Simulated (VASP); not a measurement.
**Shielding tensors and field gradients of SiC (Moissanite)**

Wanted: the shieldings and field gradients at the nuclei of SiC (Moissanite). The cell is of the wurtzite type, one of the forms listed for this formula, which need not be the common one. The start is a cell from a database of measured crystal structures.

Program: VASP 6.6.1. Level of theory: r2SCAN; plane waves and PAW (Si, C), in the first sound run; inputs show where later runs differ. Results are calculated unless marked as measured.

### 1. Set-up

Symmetry: P6_3mc, No. 186, hexagonal system. The conventional cell has a = 3.076 Å, b = 3.076 Å, c = 5.048 Å, α = 90.00°, β = 90.00°, γ = 120.00°. Nearest to Si lie 4 C at 1.87 to 1.94 Å. Nearest to C lie 4 Si at 1.87 to 1.94 Å. Farther neighbours are not listed.

### 2. Relaxation

The atoms are relaxed first inside the given cell, which is kept (ISIF = 2), since values at the nuclei depend on the positions.

INCAR

```
SYSTEM = SiC
PREC = Accurate
ENCUT = 520
EDIFF = 1E-06
NELM = 100
ISMEAR = 0
SIGMA = 0.05
LREAL = .FALSE.
ALGO = Normal
METAGGA = R2SCAN
LASPH = .TRUE.
NBANDS = 14
LWAVE = .FALSE.
LCHARG = .FALSE.
KPAR = 2
IBRION = 2
NSW = 60
ISIF = 2
EDIFFG = -0.01
```

POSCAR

```
SiC
1.0
    3.0760000000      0.0000000000      0.0000000000
   -1.5380000000      2.6638941420      0.0000000000
    0.0000000000      0.0000000000      5.0480000000
Si C
2 2
Direct
    0.6666666667      0.3333333333      0.5000000000
    0.3333333333      0.6666666667      0.0000000000
    0.6666666667      0.3333333333      0.8850000000
    0.3333333333      0.6666666667      0.3850000000
```

KPOINTS

```
Automatic mesh
0
Gamma
8 8 4
0 0 0
```

PAW data sets: Si and C (PBE family, release 64).

Command:

```console
> mpirun -np 2 vasp_std
```

Log:

```text
[banner, memory and clock lines left out]
running    2 mpi-ranks, on    1 nodes
 distrk:  each k-point on    1 cores,    2 groups
 distr:  one band on    1 cores,    1 groups

 POSCAR found type information on POSCAR SiC
 POSCAR found :  2 types and       4 ions
|                                                                             |
|               ----> ADVICE to this user running VASP <----                  |
|                                                                             |
|     You enforced a specific xc type in the INCAR file but a different       |
|     [... a line on the potential file left out ...]
|     I HOPE YOU KNOW WHAT YOU ARE DOING!                                     |
|                                                                             |

 LDA part: xc-table for (None), standard interpolation
 POSCAR, INCAR and KPOINTS ok, starting setup
 FFT: planning ... GRIDC
 FFT: planning ... GRID_SOFT
 FFT: planning ... GRID
 WAVECAR not read
 entering main loop
       N       E                     dE             d eps       ncg     rms          rms(c)
DAV:   1     0.195116909393E+02    0.19512E+02   -0.75753E+03   840   0.106E+03
DAV:   2    -0.417742727448E+02   -0.61286E+02   -0.56008E+02  1236   0.176E+02
DAV:   3    -0.446021716404E+02   -0.28279E+01   -0.28129E+01  1104   0.350E+01
DAV:   4    -0.446267840658E+02   -0.24612E-01   -0.24607E-01   996   0.404E+00
DAV:   5    -0.446270767252E+02   -0.29266E-03   -0.29264E-03  1128   0.410E-01    0.130E+01
DAV:   6    -0.385088650305E+02    0.61182E+01   -0.70540E+00  1086   0.167E+01    0.741E+00
DAV:   7    -0.385789026828E+02   -0.70038E-01   -0.11933E+00  1142   0.687E+00    0.329E+00
DAV:   8    -0.385989861029E+02   -0.20083E-01   -0.28525E-02   924   0.146E+00    0.542E-01
DAV:   9    -0.386004391672E+02   -0.14531E-02   -0.41766E-03  1128   0.526E-01    0.190E-01
DAV:  10    -0.386005579122E+02   -0.11875E-03   -0.24206E-04  1032   0.113E-01    0.374E-02
DAV:  11    -0.386005561071E+02    0.18051E-05   -0.46945E-05  1062   0.532E-02    0.916E-03
DAV:  12    -0.386005571280E+02   -0.10209E-05   -0.23516E-06   968   0.126E-02    0.377E-03
DAV:  13    -0.386005569948E+02    0.13316E-06   -0.20610E-07   570   0.316E-03
   1 F= -.38600557E+02 E0= -.38600557E+02  d E =-.386006E+02
 curvature:   0.00 expect dE= 0.000E+00 dE for cont linesearch  0.000E+00
 trial: gam= 0.00000 g(F)=  0.114E+00 g(S)=  0.000E+00 ort = 0.000E+00 (trialstep = 0.100E+01)
 search vector abs. value=  0.114E+00
 bond charge predicted
       N       E                     dE             d eps       ncg     rms          rms(c)
DAV:   1    -0.386171625561E+02   -0.16605E-01   -0.72630E+00   870   0.209E+01    0.825E-01
DAV:   2    -0.386251993920E+02   -0.80368E-02   -0.10661E-01  1128   0.247E+00    0.384E-01
DAV:   3    -0.386221045338E+02    0.30949E-02   -0.50036E-03   976   0.648E-01    0.135E-01
DAV:   4    -0.386222133448E+02   -0.10881E-03   -0.21431E-03  1152   0.329E-01    0.599E-02
DAV:   5    -0.386222590737E+02   -0.45729E-04   -0.15483E-04   924   0.101E-01    0.190E-02
DAV:   6    -0.386222624833E+02   -0.34096E-05   -0.11521E-05  1104   0.315E-02    0.432E-03
DAV:   7    -0.386222623691E+02    0.11422E-06   -0.12190E-06   538   0.100E-02
   2 F= -.38622262E+02 E0= -.38622262E+02  d E =-.217054E-01
 trial-energy change:   -0.021705  1 .order   -0.016362   -0.114269    0.081546
 step:   0.6221(harm=  0.5836)  dis= 0.02309  next Energy=   -38.637384 (dE=-0.368E-01)
 bond charge predicted
       N       E                     dE             d eps       ncg     rms          rms(c)
DAV:   1    -0.386365599163E+02   -0.14297E-01   -0.10496E+00   870   0.803E+00    0.306E-01
DAV:   2    -0.386378136481E+02   -0.12537E-02   -0.16336E-02  1122   0.956E-01    0.151E-01
DAV:   3    -0.386373153050E+02    0.49834E-03   -0.83366E-04   956   0.264E-01    0.451E-02
DAV:   4    -0.386373400111E+02   -0.24706E-04   -0.30916E-04  1128   0.120E-01    0.232E-02
DAV:   5    -0.386373445063E+02   -0.44952E-05   -0.16030E-05   948   0.322E-02    0.958E-03
DAV:   6    -0.386373457413E+02   -0.12350E-05   -0.14442E-06   714   0.112E-02    0.151E-03
DAV:   7    -0.386373457366E+02    0.46343E-08   -0.13371E-07   462   0.342E-03
   3 F= -.38637346E+02 E0= -.38637346E+02  d E =-.367887E-01
 curvature:  -0.29 expect dE=-0.106E-07 dE for cont linesearch -0.106E-07
 trial: gam=-0.00057 g(F)=  0.366E-07 g(S)=  0.000E+00 ort = 0.647E-04 (trialstep = 0.924E+00)
 search vector abs. value=  0.100E-09
 reached required accuracy - stopping structural energy minimisation
```

Wall time 93 s (2 MPI ranks of AMD EPYC 7R43, shared host); peak memory 0.25 GiB; 3.1 min of CPU time.

The logs omit lines about the potential files and the build; timing stands in the text.

Parts of OUTCAR (step 2):

```text
ion  position               nearest neighbor table
   1  0.667  0.333  0.500-   4 1.87   4 1.87   4 1.87   3 1.94   2 3.09   2 3.09   2 3.09   2 3.09
                             2 3.09   2 3.09
   2  0.333  0.667  0.000-   3 1.87   3 1.87   3 1.87   4 1.94   1 3.09   1 3.09   1 3.09   1 3.09
                             1 3.09   1 3.09
   3  0.667  0.333  0.885-   2 1.87   2 1.87   2 1.87   1 1.94
   4  0.333  0.667  0.385-   1 1.87   1 1.87   1 1.87   2 1.94

  LATTYP: Found a hexagonal cell.
 ALAT       =     3.0760000000
 C/A-ratio  =     1.6410923277

 Subroutine GETGRP returns: Found 12 space group operations
 (whereof  6 operations were pure point group operations)

The static configuration has the point symmetry C_3v.
 The point group associated with its full space group is C_6v.

 Found     30 irreducible k-points:

   k-points           NKPTS =     30   k-points in BZ     NKDIM =     30   number of bands    NBANDS=     14

   dimension x,y,z NGX =    24 NGY =   24 NGZ =   40
   dimension x,y,z NGXF=    48 NGYF=   48 NGZF=   80

   ENCUT  =  520.0 eV  38.22 Ry    6.18 a.u.   5.72  5.72  9.39*2*pi/ulx,y,z

   NELECT =      16.0000    total number of electrons

 k-points in reciprocal lattice and weights: Automatic mesh
   0.00000000  0.00000000  0.00000000       0.004
   0.12500000  0.00000000  0.00000000       0.023
   0.25000000  0.00000000  0.00000000       0.023
   0.37500000 -0.00000000  0.00000000       0.023
   0.50000000  0.00000000  0.00000000       0.012
   0.12500000  0.12500000  0.00000000       0.023
   0.25000000  0.12500000  0.00000000       0.047
   0.37500000  0.12500000  0.00000000       0.047
   0.25000000  0.25000000  0.00000000       0.023
[...]
0.25000000  0.25000000  0.50000000       0.023
   0.37500000  0.25000000  0.50000000       0.023

 average (electrostatic) potential at core
       1 -83.3267       2 -83.3267       3 -46.6598       4 -46.6598

 E-fermi :   8.4395

 k-point     1 :       0.0000    0.0000    0.0000
  band No.  band energies     occupation
    ...
      4       6.7541      2.00000
      5       6.7541      2.00000
      6       8.0305      2.00000
      7       8.1405      2.00000
      8       8.1405      2.00000
      9      13.5125      0.00000
     10      14.9163      0.00000
     11      15.3270      0.00000
     12      15.3270      0.00000
     13      16.4715      0.00000
    ...

 k-point     2 :       0.1250    0.0000    0.0000
  band No.  band energies     occupation
    ...
      4       5.3419      2.00000
      5       6.3050      2.00000
      6       7.1323      2.00000
      7       7.8307      2.00000
      8       7.9735      2.00000
      9      13.8917      0.00000
     10      15.1270      0.00000
     11      15.6023      0.00000
     12      15.8714      0.00000
     13      16.4524      0.00000
    ...

 k-point     3 :       0.2500    0.0000    0.0000
  band No.  band energies     occupation
    ...
      4       2.8523      2.00000
      5       5.0390      2.00000
      6       5.4981      2.00000
      7       7.0939      2.00000
      8       7.5044      2.00000
      9      12.6820      0.00000
     10      14.5137      0.00000
     11      15.9975      0.00000
     12      16.3537      0.00000
     13      16.8797      0.00000
    ...

  Total       -0.0812837     -0.0812837     -0.0500586      0.0000000     -0.0000000      0.0000000
  in kB       -3.1484119     -3.1484119     -1.9389508      0.0000000     -0.0000000      0.0000000
  external PRESSURE =      -2.7452582 kB  Pullay stress =       0.0000000 kB

  energy-cutoff  :      520.00
  volume of cell :       41.36
      direct lattice vectors                 reciprocal lattice vectors
     3.076000000  0.000000000  0.000000000     0.325097529  0.187695146  0.000000000
    -1.538000000  2.663894142  0.000000000     0.000000000  0.375390292  0.000000000
     0.000000000  0.000000000  5.048000000     0.000000000  0.000000000  0.198098257

 POSITION                                       TOTAL-FORCE (eV/Angst)
 -----------------------------------------------------------------------------------
      1.53800      0.88796      2.54709        -0.000000      0.000000      0.000436
     -0.00000      1.77593      0.02309         0.000000      0.000000      0.000436
      1.53800      0.88796      4.44439        -0.000000     -0.000000     -0.000436
     -0.00000      1.77593      1.92039        -0.000000      0.000000     -0.000436
 -----------------------------------------------------------------------------------
    total drift:                               -0.000000     -0.000000     -0.000944

  FREE ENERGIE OF THE ION-ELECTRON SYSTEM (eV)
  ---------------------------------------------------
  free  energy   TOTEN  =       -38.6373457366 eV

  energy  without entropy=      -38.6373457366  energy(sigma->0) =      -38.63734574

 reached required accuracy - stopping structural energy minimisation

[... 3 further parts left out ...]
```

CONTCAR:

```
SiC
   1.00000000000000
     3.0760000000000001    0.0000000000000000    0.0000000000000000
    -1.5380000000000000    2.6638941420000002    0.0000000000000000
     0.0000000000000000    0.0000000000000000    5.0480000000000000
  Si              C
     2     2
Direct
     0.6666666667000030    0.3333333332999970    0.5045746482745948
     0.3333333332999970    0.6666666667000030    0.0045746482745947
     0.6666666667000030    0.3333333332999970    0.8804253517254033
     0.3333333332999970    0.6666666667000030    0.3804253517254033
```

The PAW data sets were made with PBE, which is usual practice but a small mismatch for other functionals. The run keeps the 12 symmetry operations of its start, so it cannot find a distortion of lower symmetry.

The steps of the relaxation:

```csv
step,energy less that of the first step (eV),largest force (eV/Å)
1,0.0000,0.7695
2,-0.0217,0.5492
3,-0.0368,0.0004
```

The atoms that moved most (Å):

```csv
atom,dx,dy,dz,length
Si1,0.000,0.000,0.023,0.023
C3,0.000,0.000,-0.023,0.023
C4,0.000,0.000,-0.023,0.023
Si2,0.000,0.000,0.023,0.023
```

Final coordinates:

```xyz
4
Lattice="3.0760 0.0000 0.0000 -1.5380 2.6639 0.0000 0.0000 0.0000 5.0480" Properties=species:S:1:pos:R:3 pbc="T T T"
Si    1.5380    0.8880    2.5471
Si    0.0000    1.7759    0.0231
C     1.5380    0.8880    4.4444
C     0.0000    1.7759    1.9204
```

Numbers from this step:

```
free energy (TOTEN) : -38.64 eV
Fermi energy        : 8.440 eV
pressure            : -0.2745 GPa
```

At r2SCAN, with these data sets, the largest force is down to 4.4e-4 eV/Å.

### 3. Ground state

This step: LDA; plane waves and PAW (Si, C) (VASP 6.6.1).

A ground-state run shows first whether the cell has a gap, which the next steps need; its size sets how fine their mesh has to be.

INCAR

```
SYSTEM = SiC
PREC = Accurate
ENCUT = 520
EDIFF = 1E-07
NELM = 100
ISMEAR = 0
SIGMA = 0.01
LREAL = .FALSE.
ALGO = Normal
GGA = CA
NBANDS = 14
LORBIT = 11
LWAVE = .FALSE.
LCHARG = .FALSE.
KPAR = 2
```

POSCAR

```
SiC
1.0
    3.0760000000      0.0000000000      0.0000000000
   -1.5380000000      2.6638941420      0.0000000000
    0.0000000000      0.0000000000      5.0480000000
Si C
2 2
Direct
    0.6666666667      0.3333333333      0.5045746483
    0.3333333333      0.6666666667      0.0045746483
    0.6666666667      0.3333333333      0.8804253517
    0.3333333333      0.6666666667      0.3804253517
```

KPOINTS

```
Automatic mesh
0
Gamma
8 8 5
0 0 0
```

Command:

```console
> mpirun -np 2 vasp_std
```

Log:

```text
[banner, memory and clock lines left out]
running    2 mpi-ranks, on    1 nodes
 distrk:  each k-point on    1 cores,    2 groups
 distr:  one band on    1 cores,    1 groups

 POSCAR found type information on POSCAR SiC
 POSCAR found :  2 types and       4 ions
 [... a notice as in an earlier step ...]

 LDA part: xc-table for (Slater(with rela. corr.)+CA(PZ))
 , standard interpolation
 POSCAR, INCAR and KPOINTS ok, starting setup
 FFT: planning ... GRIDC
 FFT: planning ... GRID_SOFT
 FFT: planning ... GRID
 WAVECAR not read
 entering main loop
       N       E                     dE             d eps       ncg     rms          rms(c)
DAV:   1     0.254810028383E+02    0.25481E+02   -0.72218E+03   840   0.102E+03
DAV:   2    -0.342569167352E+02   -0.59738E+02   -0.53743E+02  1180   0.172E+02
DAV:   3    -0.369993024541E+02   -0.27424E+01   -0.27279E+01  1164   0.346E+01
DAV:   4    -0.370248564158E+02   -0.25554E-01   -0.25547E-01   936   0.405E+00
DAV:   5    -0.370251972908E+02   -0.34088E-03   -0.34082E-03  1164   0.437E-01    0.117E+01
DAV:   6    -0.333166675902E+02    0.37085E+01   -0.87625E+00  1056   0.181E+01    0.494E+00
DAV:   7    -0.332034814905E+02    0.11319E+00   -0.10143E+00  1140   0.626E+00    0.224E+00
DAV:   8    -0.331653779327E+02    0.38104E-01   -0.63160E-02   978   0.163E+00    0.540E-01
DAV:   9    -0.331611986139E+02    0.41793E-02   -0.76997E-03  1098   0.593E-01    0.112E-01
DAV:  10    -0.331612600578E+02   -0.61444E-04   -0.71541E-04  1020   0.175E-01    0.517E-02
DAV:  11    -0.331612579617E+02    0.20960E-05   -0.23572E-05  1104   0.377E-02    0.192E-02
DAV:  12    -0.331612567986E+02    0.11631E-05   -0.26153E-06  1038   0.100E-02    0.561E-03
DAV:  13    -0.331612565997E+02    0.19890E-06   -0.11777E-06  1122   0.626E-03    0.128E-03
DAV:  14    -0.331612566117E+02   -0.12030E-07   -0.42079E-08   600   0.157E-03
   1 F= -.33161257E+02 E0= -.33161257E+02  d E =-.473511E-63
```

The job ended after 10 s (2 MPI ranks; peak memory 0.22 GiB).

OUTCAR, selected parts (step 3):

```text
 Found     30 irreducible k-points:

   NELECT =      16.0000    total number of electrons

 E-fermi :   8.1813

 k-point     1 :       0.0000    0.0000    0.0000
  band No.  band energies     occupation
    ...
      4       6.7394      2.00000
      5       6.7394      2.00000
      6       7.9523      2.00000
      7       8.0648      2.00000
      8       8.0648      2.00000
      9      12.8353      0.00000
     10      14.2830      0.00000
     11      14.6186      0.00000
     12      14.6186      0.00000
     13      15.7132      0.00000
    ...

 k-point     2 :       0.1250    0.0000    0.0000
  band No.  band energies     occupation
    ...
      4       5.3597      2.00000
      5       6.3024      2.00000
      6       7.1150      2.00000
      7       7.7585      2.00000
      8       7.9050      2.00000
      9      13.1954      0.00000
     10      14.4039      0.00000
     11      14.8853      0.00000
     12      15.1327      0.00000
     13      15.6952      0.00000
    ...

  Total       -0.6776992     -0.6776992     -0.6563482      0.0000000      0.0000000      0.0000000
  in kB      -26.2497357    -26.2497357    -25.4227333      0.0000000      0.0000000      0.0000000
  external PRESSURE =     -25.9740683 kB  Pullay stress =       0.0000000 kB

 POSITION                                       TOTAL-FORCE (eV/Angst)
 -----------------------------------------------------------------------------------
      1.53800      0.88796      2.54709        -0.000000     -0.000000      0.002927
     -0.00000      1.77593      0.02309         0.000000     -0.000000      0.002927
      1.53800      0.88796      4.44439         0.000000     -0.000000     -0.002927
     -0.00000      1.77593      1.92039        -0.000000      0.000000     -0.002927
 -----------------------------------------------------------------------------------
    total drift:                               -0.000000     -0.000000     -0.000119

  FREE ENERGIE OF THE ION-ELECTRON SYSTEM (eV)
  ---------------------------------------------------
  free  energy   TOTEN  =       -33.1612566117 eV

  energy  without entropy=      -33.1612566117  energy(sigma->0) =      -33.16125661

 total charge
# of ion       s       p       d       tot
------------------------------------------
    1        0.708   0.971   0.000   1.678
    2        0.708   0.971   0.000   1.678
    3        0.822   1.711   0.000   2.533
    4        0.822   1.711   0.000   2.533
--------------------------------------------------
tot          3.059   5.364   0.000   8.422

[... 7 parts as in an earlier step ...]

[... 7 further parts left out ...]
```

The gap is read on the k-mesh alone, so it is an upper bound where the band edges lie off the mesh. The PAW data sets were made with PBE, though LDA sets exist; this is a small mismatch.

Numbers from this step:

- free energy (TOTEN): -33.16 eV
- Fermi energy: 8.181 eV
- pressure: -2.597 GPa
- gap on the k-mesh: 2.405 eV
- least direct gap on the k-mesh: 3.886 eV

The cell has a gap of 2.40 eV on this mesh and a pressure of -2.6 GPa, which holds the misfit of the given cell and coordinates with this functional, and any error of cutoff, mesh and data sets.

(Part 1 of 4 ends here.)

[Lines on the potential files, build, host, timing and source positions are cut from VASP's logs without a mark.]

[Logs are printed without paths, hosts, clocks, repeated set-up lines and the standing remarks that a program may print on its own settings, such as how far it seeks lower states.]

[Hosts, paths, dates, database ids (printed as entryN), source tags and the programs' standing remarks are cut or masked in the printed files.]
